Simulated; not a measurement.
Input

```yaml
crystal:
  lattice:
    - [-1.5041841359, 1.5041841359, 1.5041841359]
    - [1.5041841359, -1.5041841359, 1.5041841359]
    - [1.5041841359, 1.5041841359, -1.5041841359]
  atoms:
    - { symbol: Rh, position: [0.0, 0.0, 0.0] }
hamiltonian:
  xc: lda
  pseudopotentials:
    kind: paw_fr
    paw:
      Rh: "pseudopotentials/Rh.paw"
basis:
  ecutwfc: 420
  fft_grid_basis: typed
kpoints:
  mp_grid: { grid: [15, 15, 15], shift: [0, 0, 0] }
magnetization:
  noncollinear: true
  spin_orbit: true
scf:
  occupations: { method: fermi_dirac, width: 0.1 }
```

Terminal output

```
Warning: the record states the generating functional pbe (its physics header spells it `PBE`), which answers neither for hamiltonian.xc's functional nor for the lda family's — results may be inconsistent (PPs are generated against a specific XC)
Engine: dft, aarch64-unknown-linux-gnu
Pseudopotentials: kind: paw_fr
Pseudopotential: Rh, paw_fr, valence charge 17, recommended cutoff 420 eV (normal) 
Functional definition: SPW92
  exchange = slater_x
  correlation = pw_c
non-collinear run that drives no moment, with spin-orbit: no starting moment large enough to seed its density (crystal.atoms[].spin), no starting occupations that ask for one, no magnetisation constraint and no magnetic field, so the semilocal B_xc is pinned to zero
Crystal: 1 atoms, lattice volume = 13.613 Å³
Basis set: ecut = 420 eV, 249 PW (Γ)
Bands: 26, of which v1, the nominal top of the filled ones, is band 17 counted from 1 (16 counted from 0)
Symmetry: 48 space group operations + 48 with time reversal
Magnetic group: BNS 229.141 (UNI 1643), of the structure as read, at distance tolerance 2.4e-5 Å
k-points: 120 of 3375
Projection manifold: j_resolved (fully-relativistic pseudo-atomic orbitals)
Non-local potential: Rh, projectors of the file, l = 0: 3, l = 1: 4, l = 2: 4, l = 3: 2
PAW form: soft (Blöchl's): semilocal exchange-correlation on the pseudo side does not see the compensation charge
PAW frozen core: Rh, regenerated for the run's functional, and the local potential with it (the file was generated under x = pbe(κ = 0.804, μ = 0.2195149727645171), c = pbe(β = 0.06672455060314922))
PAW one-centre angular grid: Rh, 590 points (default); XC on 64 Gauss nodes
Initial density: superposition of atomic densities (chi_scale 0.1, normalization cell)
Initial wavefunctions: pseudopotential atomic-orbital guess
Functional: x = slater, c = lda
SCF iter   1: F=—  HF=-6280.567383 eV  |F-HF|=—  |Δ(HF+E_count)|=         —  Δρ=1.14e-1  dr2=1.66e0  dr2_m=0.00e0 (ungated)  ethr=3.10e-3  |M|=0.00e0 ∫|m|=0.00e0 μB  |m|>n=0.0e0 m-floor=0.0e0 τ_xc=0.0e0  β_m=0.30  ⟨swp⟩=6.5  Hψ=7785  notcnv=0  defer=62
SCF iter   2: F=—  HF=-6280.081391 eV  |F-HF|=—  |Δ(HF+E_count)|=   4.86e-1  Δρ=3.98e-2  dr2=1.28e-1  dr2_m=0.00e0 (ungated)  ethr=3.10e-3  |M|=0.00e0 ∫|m|=0.00e0 μB  |m|>n=0.0e0 m-floor=0.0e0 τ_xc=0.0e0  β_m=0.35  ⟨swp⟩=2.3  Hψ=3064  notcnv=0  defer=272
SCF iter   3: F=—  HF=-6280.042206 eV  |F-HF|=—  |Δ(HF+E_count)|=   3.92e-2  Δρ=1.91e-2  dr2=1.17e-2  dr2_m=0.00e0 (ungated)  ethr=7.52e-4  |M|=0.00e0 ∫|m|=0.00e0 μB  |m|>n=0.0e0 m-floor=0.0e0 τ_xc=0.0e0  β_m=0.60  ⟨swp⟩=2.2  Hψ=2352  notcnv=0  defer=272
SCF iter   4: F=—  HF=-6280.037304 eV  |F-HF|=—  |Δ(HF+E_count)|=   4.90e-3  Δρ=6.61e-4  dr2=3.95e-5  dr2_m=0.00e0 (ungated)  ethr=6.87e-5  |M|=0.00e0 ∫|m|=0.00e0 μB  |m|>n=0.0e0 m-floor=0.0e0 τ_xc=0.0e0  β_m=0.76  ⟨swp⟩=2.0  Hψ=2528  notcnv=0  defer=272
SCF iter   5: F=—  HF=-6280.037298 eV  |F-HF|=—  |Δ(HF+E_count)|=   6.27e-6  Δρ=1.47e-4  dr2=1.63e-6  dr2_m=0.00e0 (ungated)  ethr=2.32e-7  |M|=0.00e0 ∫|m|=0.00e0 μB  |m|>n=0.0e0 m-floor=0.0e0 τ_xc=0.0e0  β_m=0.87  ⟨swp⟩=2.0  Hψ=2500  notcnv=0  defer=272
SCF iter   6: F=-6280.037298 eV  HF=-6280.037298 eV  |F-HF|=2.23e-8  |Δ(HF+E_count)|=   9.48e-8  Δρ=2.24e-5  dr2=4.52e-8  dr2_m=0.00e0 (ungated)  ethr=5.88e-10  |M|=0.00e0 ∫|m|=0.00e0 μB  |m|>n=0.0e0 m-floor=0.0e0 τ_xc=0.0e0  ⟨swp⟩=3.0  Hψ=3248  notcnv=0
SCF 1 converged in 6 iterations: F = -6280.037298 eV  dr2 = 4.52e-8
SCF converged after 6 iterations
Magnetization: |M| = 0.0000 μB,  M = (+0.0000, +0.0000, +0.0000) μB
Absolute magnetization: 0.0000 μB (∫|m|)
  site 0: m = (+0.0000, +0.0000, +0.0000) μB, |m| = 0.0000 μB  (R = 1.07 Å)
Free energy (F): -6280.037298 eV
Harris-Foulkes:  -6280.037298 eV  (|F-HF|=2.23e-8)
Internal energy: -6279.966685 eV  (E = F + TS)
E sigma→0 (E₀):  -6280.001991 eV
Entropy (-TS):   -0.070614 eV (-70.614 meV/atom)
Fermi energy:    22.220388 eV
--- Per-component energies (eV) ---
  E_band       = -83.991050
  E_kinetic    = 574.628597
  E_local      = -1558.478601  (includes V_loc(G=0)·N_el)
  E_nonlocal   = 360.657536
  E_hartree    = 546.013909
  E_xc         = -220.726669
  E_vxc        = -278.311222  (∫ρ·V_xc dr)
  E_paw        = -3465.598843  (= ΣΔE_a)
  E_vpaw       = -274.506245  (= ΣTr[D̂ρ^β])
  E_aug_tail   = 0.000752  (compensation charges beyond the density's cutoff)
  E_ewald      = -2517.088948
  E_core_change = 0.625583  (= ΣΔE_core)
  E_smearing   = -0.070614  (= −TS)
  E_closure    = -0.000000  (closes the sum)
  Σ components = -6280.037298   (vs F -6280.037298, Δ=0.00e0)
```

Timing: the run behind this needed 2.8 s of wall time on 2 threads (processor not recorded). The program was a development build.
